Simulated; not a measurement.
# ZrSi (CrB type): response to moved atoms and strain

How does ZrSi (CrB type) push back when it is distorted? Each run changes the relaxed cell in one way.

Program: an electronic-structure code. Level of theory: DFT PBEsol, scalar-relativistic, plane waves, PAW. These are calculated values, not measurements.

1 further run of the same task is left out (it didn't finish).

### Step 1. The system as given

The structure is orthorhombic, space group Cmcm (No. 63). The conventional cell has a = 3.735 Å, b = 9.878 Å, c = 3.739 Å, α = 90.00°, β = 90.00°, γ = 90.00°. Zr (site symmetry m2m) is surrounded by 7 Si at 2.72 to 2.90 Å. Si (site symmetry m2m) has 2 Si at 2.44 Å and 7 Zr at 2.72 to 2.90 Å as nearest neighbours.

Structure file:

```xyz
4
Lattice="1.8675 -4.9389 0.0000 1.8675 4.9389 0.0000 0.0000 0.0000 3.7388" Properties=species:S:1:pos:R:3 pbc="T T T"
Zr    1.8675   -3.5055    0.9347
Zr    1.8675    3.5055    2.8041
Si    1.8675   -0.7802    0.9347
Si    1.8675    0.7802    2.8041
```

An earlier run at PBEsol left this cell at 17.242 Å³/atom and 0.02 GPa (10×10×8 mesh).

The changes: atom 2 (Zr) moved 0.02 Å along z; strain e3 = +0.02, atoms carried along.

### Step 2. Atom 2 (Zr) moved 0.02 Å along z

Input file input.yaml:

```yaml
crystal:
  lattice:
    - [1.867523984, -4.9388585329, 0.0]
    - [1.867523984, 4.9388585329, 0.0]
    - [0.0, 0.0, 3.7387735215]
  atoms:
    - { symbol: Zr, position: [0.8548885712, 0.1451114288, 0.25] }
    - { symbol: Zr, position: [0.1451114288, 0.8548885712, 0.7553493478] }
    - { symbol: Si, position: [0.5789895907, 0.4210104093, 0.25] }
    - { symbol: Si, position: [0.4210104093, 0.5789895907, 0.75] }
basis:
  ecutwfc: 420
  ecutrho_ratio: 4
kpoints:
  mp_grid: { grid: [10, 10, 8] }
hamiltonian:
  xc: pbesol
scf:
  occupations: { method: gaussian, width: 0.05 }
output:
  forces: true
  stress: true
  eigenvalues: true
```

Standard output, cut to the lines that bear on the results:

```text
Warning: RAYON_NUM_THREADS=4 ignored (pool sized by the plan → 4); use --threads N
[...]
Pseudopotentials: kind: paw
Pseudopotential: Zr, paw, valence charge 12, recommended cutoff 420 eV (normal), Zr.paw
Pseudopotential: Si, paw, valence charge 4, recommended cutoff 420 eV (normal), Si.paw
Functional definition: PBEsol
[...]
Crystal: 4 atoms, lattice volume = 68.969 Å³
Basis set: ecut = 420 eV, 1343 PW (Γ), exchange–correlation on 72×72×50 points (8 copies of the dense FFT grid, shifted against one another)
Bands: 20, of which v1, the nominal top of the filled ones, is band 16 counted from 1 (15 counted from 0)
Symmetry: 2 space group operations
Space group: Cm (ITA 8), of the structure as read, at distance tolerance 4.1e-5 Å
k-points: 227 of 800 (time reversal used)
[...]
SCF iter   1: F=—  HF=-9504.374101 eV  |F-HF|=—  |Δ(HF+E_count)|=         —  Δρ=3.74e-3  dr2=2.13e-2  ethr=1.77e-3  ⟨swp⟩=5.5  Hψ=23216  notcnv=0
[...]
SCF iter   6: F=-9504.368537 eV  HF=-9504.368537 eV  |F-HF|=8.62e-10  |Δ(HF+E_count)|=   2.92e-8  Δρ=1.99e-6  dr2=2.55e-9  ethr=3.13e-10  ⟨swp⟩=5.1  Hψ=18519  notcnv=0
[...]
SCF converged after 6 iterations
Free energy (F): -9504.368537 eV
[...]
E sigma→0 (E₀):  -9504.368137 eV
Entropy (-TS):   -0.000800 eV (-0.200 meV/atom)
Fermi energy:    13.836053 eV
[...]
--- Forces (eV/Å), atoms counted from 1 ---
  atom   1  Zr     0.00000000     0.00160936     0.04716333
  atom   2  Zr     0.00000000    -0.00344599    -0.20546677
  atom   3  Si     0.00000000     0.00846057     0.14709325
  atom   4  Si     0.00000000    -0.00662153     0.01120984
[...]
--- Stress (GPa, compression-positive) ---
        0.043948       0.000000       0.000000
        0.000000       0.042652       0.164364
        0.000000       0.164364      -0.001619
  P = ⅓ Tr σ = 0.0283 GPa (0.283 kbar)
--- Band table (eV; the first three rows and the last of 227) ---
  k-point 0: bands = ["-34.7197", "-34.6400", "-13.0395", "-12.8687", "-12.8414", "-12.7180", "-12.6303", "-12.6086", "2.3737", "6.8712", "10.4386", "11.1758", "11.2962", "11.4089", "13.0209", "14.3163", "14.3333", "14.9841", "15.3310", "15.9122"]
[...]
```

It took 12 s on 4 threads of an Arm CPU, shared host; peak memory 0.58 GiB.

In short: volume 17.242 Å³/atom, pressure 0.03 GPa, no gap.

Forces on the atoms, as numbers:

```
atom  x (eV/Å)  y (eV/Å)  z (eV/Å)
 Zr1     0.000     0.002     0.047
 Zr2     0.000    -0.003    -0.205
 Si3     0.000     0.008     0.147
 Si4     0.000    -0.007     0.011
```

### Step 3. Strain e3 = +0.02, atoms carried along

input.yaml: that of step 2 with these lines changed.

```diff
@@ -4,6 +4,6 @@
     - [1.867523984, 4.9388585329, 0.0]
-    - [0.0, 0.0, 3.7387735215]
+    - [0.0, 0.0, 3.8135489919]
   atoms:
     - { symbol: Zr, position: [0.8548885712, 0.1451114288, 0.25] }
-    - { symbol: Zr, position: [0.1451114288, 0.8548885712, 0.7553493478] }
+    - { symbol: Zr, position: [0.1451114288, 0.8548885712, 0.75] }
     - { symbol: Si, position: [0.5789895907, 0.4210104093, 0.25] }
```

Standard output, cut to the lines that bear on the results:

```text
Warning: RAYON_NUM_THREADS=4 ignored (pool sized by the plan → 4); use --threads N
[...]
[... 4 set-up lines as earlier in the session ...]
[...]
Crystal: 4 atoms, lattice volume = 70.348 Å³
Basis set: ecut = 420 eV, 1359 PW (Γ), exchange–correlation on 72×72×54 points (8 copies of the dense FFT grid, shifted against one another)
Bands: 20, of which v1, the nominal top of the filled ones, is band 16 counted from 1 (15 counted from 0)
Symmetry: 8 space group operations
Space group: Cmcm (ITA 63), of the structure as read, at distance tolerance 4.1e-5 Å
k-points: 155 of 800
[...]
SCF iter   1: F=—  HF=-9504.354011 eV  |F-HF|=—  |Δ(HF+E_count)|=         —  Δρ=3.77e-3  dr2=2.33e-2  ethr=1.77e-3  ⟨swp⟩=5.5  Hψ=15724  notcnv=0
[...]
SCF converged after 6 iterations
Free energy (F): -9504.347848 eV
[...]
E sigma→0 (E₀):  -9504.347390 eV
Entropy (-TS):   -0.000915 eV (-0.229 meV/atom)
Fermi energy:    13.519329 eV
[...]
--- Forces (eV/Å), atoms counted from 1 ---
  atom   1  Zr     0.00000000    -0.06946648     0.00000000
  atom   2  Zr     0.00000000     0.06946648     0.00000000
  atom   3  Si     0.00000000     0.04157885     0.00000000
  atom   4  Si     0.00000000    -0.04157885     0.00000000
[...]
--- Stress (GPa, compression-positive) ---
       -2.339947       0.000000       0.000000
        0.000000      -1.148115       0.000000
        0.000000       0.000000      -5.157087
  P = ⅓ Tr σ = -2.8817 GPa (-28.817 kbar)
--- Band table (eV; the first three rows and the last of 155) ---
  k-point 0: bands = ["-35.0829", "-35.0096", "-13.3735", "-13.2405", "-13.1846", "-13.0708", "-13.0075", "-12.9754", "2.1952", "6.6184", "10.2199", "10.8766", "10.9119", "11.2086", "12.7788", "13.8931", "13.9994", "14.6395", "14.9961", "15.4869"]
[...]
```

Run time: 5.3 s. Hardware: 4 threads of an Arm CPU, shared host; peak memory 0.54 GiB.

Result: volume 17.587 Å³/atom, pressure -2.88 GPa, no gap.

Forces on the atoms, as numbers:

```
atom  x (eV/Å)  y (eV/Å)  z (eV/Å)
 Zr1     0.000    -0.069     0.000
 Zr2     0.000     0.069     0.000
 Si3     0.000     0.042     0.000
 Si4     0.000    -0.042     0.000
```

### Step 4. The distortions side by side

| change | change of free energy (meV/atom) | largest force (eV/Å) | largest change of stress (GPa) |
| --- | --- | --- | --- |
| atom 2 (Zr) moved 0.02 Å along z | 0.51 | 0.205 | 0.16 |
| strain e3 = +0.02, atoms carried along | 5.69 | 0.069 | 5.14 |

Moving atom 2 by 0.02 Å meets a restoring force of 0.205 eV/Å along the move, a force constant of about 10.3 eV/Å². The strain e3 = +0.02 changes that stress component by -5.14 GPa (compression positive), a ratio of 257 GPa; that is a secant over a finite strain with the atoms carried along, not the elastic constant. No change lowers the energy by more than 0.5 meV/atom; other distortions weren't tried.
